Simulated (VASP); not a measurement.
Here is a VASP 6.6.1 calculation.

File POSCAR:

```
SrTe
1.0
    0.0000000000      3.5274157162      3.5274157162
    3.5274157162      0.0000000000      3.5274157162
    3.5274157162      3.5274157162      0.0000000000
Sr Te
1 1
Direct
    0.0000000000      0.0000000000      0.0000000000
    0.2500000000      0.2500000000      0.2500000000
```

File INCAR.step1:

```
ALGO = Normal
EDIFF = 1E-4
ENCUT = 520
GGA = PE
ISMEAR = 0
LASPH = T
LCHARG = F
LREAL = F
LWAVE = T
NBANDS = 15
NELM = 100
PREC = Accurate
SIGMA = 0.01
```

INCAR.step2

```
ALGO = Normal
EDIFF = 1E-6
ENCUT = 520
ISIF = 2
ISMEAR = 0
ISTART = 1
LASPH = T
LCHARG = F
LMIXTAU = T
LREAL = F
LWAVE = F
METAGGA = R2SCAN
NBANDS = 15
NELM = 100
PREC = Accurate
SIGMA = 0.01
```

File KPOINTS:

```
k-points
0
Gamma
  6 6 6
```

Potentials or basis: VASP PAW PBE potentials, release 64 (Sr_sv, Te).

The run is started by

```sh
$ cat potpaw_PBE.64/Sr_sv/POTCAR potpaw_PBE.64/Te/POTCAR > POTCAR
$ cp INCAR.step1 INCAR
$ mpirun -np 1 vasp_std > vasp.out
$ cp INCAR.step2 INCAR
$ mpirun -np 1 vasp_std > vasp.out
```

(1) What does it give for the pressure?

(2) What does it give for the band gap on the k mesh?

Answers

(1) 5.3 GPa.

(2) 3.33 eV, direct.

Caveat: the PAW data sets were made with another functional, which shifts forces and pressure a little; spin-orbit coupling is left out, which moves the levels of the heavy elements.

The r2SCAN single point behind this (2 atoms in its input) took 78 s (wall time) on one MPI rank of Intel Xeon Platinum 8559C (Emerald Rapids). The host was shared, so the time is rough.
